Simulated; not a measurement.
Theory: DFT PBE, scalar-relativistic, plane waves, PAW. All cells share a 420 eV cutoff and Γ-centred k meshes spaced at most about 0.3 Å⁻¹ (about 0.25 or finer for metals, 2π included). Spin is collinear.

Each guess is relaxed in cell and atoms at zero pressure, on a coarse mesh first where it starts far from rest and then on a converged one. The steps can't lower the symmetry of the start, but it can rise. Energies are static (0 K, no zero-point motion).

Two unrelaxed guesses for CsReAs₄:

A.

```xyz
6
Lattice="0.0000 4.2609 4.2609 4.2609 0.0000 4.2609 4.2609 4.2609 0.0000" Properties=species:S:1:pos:R:3 pbc="T T T"
Cs    0.0000    0.0000    0.0000
Re    6.3913    6.3913    6.3913
As    3.1999    5.3219    5.3219
As    3.1999    3.1999    3.1999
As    5.3219    3.1999    5.3219
As    5.3219    5.3219    3.1999
```

B.

```xyz
6
Lattice="0.0000 4.6261 4.6261 4.6261 0.0000 4.6261 4.6261 4.6261 0.0000" Properties=species:S:1:pos:R:3 pbc="T T T"
Cs    4.6261    4.6261    4.6261
Re    2.3130    2.3130    2.3130
As    8.3076    8.3076    8.3076
As    5.5707    5.5707    8.3076
As    5.5707    8.3076    5.5707
As    8.3076    5.5707    5.5707
```

Question: Do they relax into the same structure? If not, which is lower?

Answer: Yes. Both fall into one structure. A: F-43m at 25.8 Å³/atom → F-43m at 27.5 Å³/atom; B: F-43m at 33.0 Å³/atom → F-43m at 27.5 Å³/atom. Conventional cell: a = 8.705 Å. Around Cs lie 12 As at 3.68 Å and 4 Re at 3.77 Å; Re has 12 As at 3.57 Å and 4 Cs at 3.77 Å; As has 3 As at 2.54 Å, 3 Re at 3.57 Å, 3 As at 3.61 Å and 3 Cs at 3.68 Å.

```
CELL_PARAMETERS angstrom
0.00000 4.35273 4.35273
4.35273 0.00000 4.35273
4.35273 4.35273 0.00000
ATOMIC_POSITIONS crystal
Cs 0.50000 0.50000 0.50000
Re 0.25000 0.25000 0.25000
As 0.30986 0.89671 0.89671
As 0.89671 0.30986 0.89671
As 0.89671 0.89671 0.30986
As 0.89671 0.89671 0.89671
```

Ends held by symmetry can be saddle points. This end isn't the lowest form computed: that has space group P-6m2 (No. 187) and lies 0.80 eV/atom below it. Even the lowest of the cells shown lies +0.99 eV/atom against the elements. These runs have no spin–orbit coupling, which can matter for Re. The magnetic state reached may not be the lowest. Some structure types and database cells were kept out of the candidates from the start, so a known form may be missing.
